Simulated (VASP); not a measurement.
# Settings for Ca: energy difference of two geometries

Ca, Fm-3m (no. 225), 1 atom in the cell. SCAN, energy difference of two geometries; PAW potentials Ca_sv (PBE set). VASP 6.6.1.

Wanted: energy difference within 0.5 meV/atom.

What the run is for: energy difference; Second geometry: cell strained by +1.0% along z.

The series start from Plane-wave cutoff (eV): 340; Smearing width (eV): 0.1; k-point mesh: 11 × 11 × 11; Precision mode (PREC): Accurate; Electronic threshold (eV): 1e-6; Aspherical gradient terms in the spheres (LASPH): yes. Each series keeps the choices made before it, and each single choice may use up half of a tolerance. Times cover all steps of a run.

## Plane-wave cutoff (eV)

| Plane-wave cutoff (eV) | Energy difference (meV/atom) |
|---|---|
| 210 | 1.72 |
| 260 | 1.45 |
| 300 | 1.49 |
| 340 | 1.43 |
| 400 | 1.35 |
| 460 | 1.35 |
| 560 | 0.87 |
| 700 (reference) | 1.23 |

Chosen: 700; the next looser run is off by more than half of the tolerance, so convergence isn't shown beyond this value.

## Smearing width (eV)

| Smearing width (eV) | Energy difference (meV/atom) |
|---|---|
| 0.4 | 1.17 |
| 0.3 | 1.16 |
| 0.2 | 1.13 |
| 0.15 | 1.17 |
| 0.1 | 1.23 |
| 0.05 (reference) | 1.16 |

Chosen: 0.4, the loosest value from which every tighter one stays within half of the tolerance.

These runs use the 11 × 11 × 11 mesh, and narrower widths need denser meshes.

## All choices together

| Input | Energy difference (meV/atom) |
|---|---|
| the program's defaults (naive) | 2.73 |
| chosen settings | 1.17 |
| reference settings throughout | 1.16 |

The chosen settings stay within the tolerance of the reference run, but the reference itself isn't shown to be converged in: Plane-wave cutoff (eV), k-point mesh, Electronic threshold (eV).

## The input

INCAR:
```
METAGGA  = SCAN           # meta-GGA
ISMEAR   = 1              # smearing method
SIGMA    = 0.4            # smearing width, eV
LWAVE    = F              # write WAVECAR
LCHARG   = F              # write CHGCAR
ISIF     = 2              # what is computed and relaxed
PREC     = Accurate       # precision mode
LASPH    = T              # aspherical terms in the spheres
LREAL    = F              # projectors in reciprocal space
ALGO     = Normal         # electronic algorithm
EDIFF    = 1E-6           # SCF threshold, eV
NELM     = 120            # most SCF steps
GGA_COMPAT= F            
ENCUT    = 700            # plane-wave cutoff, eV
LMIXTAU  = T            
KPAR     = 2             
```

KPOINTS:
```
Automatic mesh
0
Gamma
  11 11 11
  0 0 0
```

POSCAR.step1:
```
Ca
1.0
    0.0000000000      2.7942000000      2.7942000000
    2.7942000000      0.0000000000      2.7942000000
    2.7942000000      2.7942000000      0.0000000000
Ca
1
Direct
    0.0000000000      0.0000000000      0.0000000000
```

POSCAR.step2:
```
Ca
1.0
    0.0000000000      2.7942000000      2.8221420000
    2.7942000000      0.0000000000      2.8221420000
    2.7942000000      2.7942000000      0.0000000000
Ca
1
Direct
    0.0000000000      0.0000000000      0.0000000000
```

Commands (each step's output is kept before the next begins):
```
cat potpaw_PBE.64/Ca_sv/POTCAR > POTCAR
cp POSCAR.step1 POSCAR
mpirun -np 2 vasp_std > vasp.out
cp POSCAR.step2 POSCAR
mpirun -np 2 vasp_std > vasp.out
```

The chosen input took VASP 6.6.1 1701 s on 2 cores (AMD EPYC 7571), a shared host.

## An input that fails: cutoff far too low

It runs to its end, but against the unchanged starting input it is off by 4.35 meV/atom in the energy difference.

Changes against the starting input:
```
(all steps)
- NELM = 120
- ENCUT = 340
+ NELM = 61
+ ENCUT = 150
```
